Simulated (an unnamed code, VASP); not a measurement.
Two plane-wave programs on Si

```xyz
2
Lattice="0.0000 2.7176 2.7176 2.7176 0.0000 2.7176 2.7176 2.7176 0.0000" Properties=species:S:1:pos:R:3 pbc="T T T"
Si    0.0000    0.0000    0.0000
Si    1.3588    1.3588    1.3588
```

The cell was built by a generator and needn't be a form met in nature.

Alike in both runs: functional r2SCAN; dispersion rVV10; k mesh 10 × 10 × 10; occupations gaussian, width 0.02 eV; no spin polarisation.

The unnamed code relaxed the structure, and its values are those at the end. VASP's run is a single point on that final structure, the one shown.

|  | VASP | unnamed code |
| --- | --- | --- |
| version | VASP 6.6.1 | unnamed code |
| potentials or method | VASP PAW PBE potentials, release 64 (Si) | scalar-relativistic, plane waves, PAW |
| plane-wave cutoff (eV) | 520 | 500 |
| valence electrons in the cell | 8 | 8 |

```csv
,VASP,unnamed code,unnamed code less VASP
gap on the k mesh at the Fermi level (eV),0.75,0.74,-0.012
least direct gap on the mesh (eV),2.75,2.73,-0.017
pressure (GPa),-0.2,0.0,+0.21
```

Caveats: the PAW data sets were made with another functional, which shifts forces and pressure a little (VASP). A k mesh can miss the band edges. r2SCAN opens gaps a little over a GGA but as a rule still falls short of measured ones.

Run times:

|  | unnamed code | VASP |
| --- | --- | --- |
| wall time | 3.4 s | not given |
| run on | 4 threads | 1 core |
| processor | Intel Xeon 6975P-C (Granite Rapids) | Intel Xeon Platinum 8375C (Ice Lake) |
| launch command | `dft run input.yaml --threads 4 --pin off --max-ram 10240MiB --backend cpu --events-out ev --progress --plain --runs-dir out` | `mpirun -np 1 vasp_std > vasp.out` |

Each run was timed once on a shared host, so it is rough. The unnamed code's time covers its whole relaxation, of 4 steps. The unnamed code was a development build.
